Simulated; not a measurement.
**Mg₃ZnS₄ (I4/mmm) at 2 levels of theory**

One geometry, relaxed with PBE; plane waves with PAW potentials, scalar-relativistic. No spin polarisation. Gaps are the least over mesh and band path; pressure is positive in compression.

```cif
data_structure
_symmetry_space_group_name_H-M 'I4/mmm'
_symmetry_Int_Tables_number 139
_cell_length_a 5.2064
_cell_length_b 5.2064
_cell_length_c 10.3855
_cell_angle_alpha 90.000
_cell_angle_beta 90.000
_cell_angle_gamma 90.000
_cell_volume 281.52
loop_
_atom_site_label
_atom_site_type_symbol
_atom_site_symmetry_multiplicity
_atom_site_Wyckoff_symbol
_atom_site_fract_x
_atom_site_fract_y
_atom_site_fract_z
_atom_site_occupancy
Mg1 Mg 4 d 0.00000 0.50000 0.25000 1
Mg2 Mg 2 b 0.50000 0.50000 0.00000 1
Zn1 Zn 2 a 0.00000 0.00000 0.00000 1
S1 S 4 c 0.00000 0.50000 0.00000 1
S2 S 4 e 0.00000 0.00000 0.24561 1
```

```tsv
level	cutoff (eV)	k mesh	gap (eV)	pressure (GPa)
PBE	420	8×8×8	0.95	0.0
```

Q: What comes out on the same cell with r2SCAN?

A:
```json
{"level": "r2SCAN", "cutoff (eV)": "500", "k mesh": "8×8×8", "gap (eV)": "1.44", "pressure (GPa)": "-1.5"}
```

Another cell of Mg3ZnS4 relaxed alike, in P-43m, lies 67 meV/atom lower, so this cell isn't the stable form at this level.

The structure comes from a generated guess; another structure or a mixture of phases may lie lower.

Wall time of the runs with 8 atoms in the input, where recorded: PBE cell relaxation (2 runs), 15 to 44 s each; PBE single point, 1.9 min; r2SCAN single point, 2.6 min. They ran on one thread of Intel Xeon 6975P-C (Granite Rapids). The times give a sense of scale, and aren't a controlled comparison. The hosts were shared with other jobs. The program was a development build.
